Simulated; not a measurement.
**Relaxing iron (dhcp)**

Level of theory: DFT, BLYP, plane waves (420 eV) with PAW, scalar-relativistic. The PAW files were generated under PBE, with cores re-solved for the functional.

k-point mesh 14×14×4, Fermi-Dirac smearing 0.1 eV, no spin polarisation. Cell and atoms relax.

Starting structure:

```
CELL_PARAMETERS angstrom
2.55376 0.00000 0.00000
-1.27688 2.21162 0.00000
0.00000 0.00000 8.34057
ATOMIC_POSITIONS crystal
Fe 0.00000 0.00000 0.00000
Fe 0.00000 0.00000 0.50000
Fe 0.33333 0.66667 0.25000
Fe 0.66667 0.33333 0.75000
```

Problem. What cell does the relaxation end in?

Solution. P6_3/mmc with a = 2.485 Å, c = 7.988 Å (c/a = 3.215); 10.68 Å³ per atom against 11.78 at the start (-9.3 %).

Problem. How much energy does the relaxation gain?

Solution. 76.2 meV per atom.

Spin polarisation is off here; a magnetic state may lie lower.

The BLYP relaxation behind this (4 atoms in its input) took 25 s on 2 threads of Arm Neoverse V2. The host was shared, and the program was a development build.
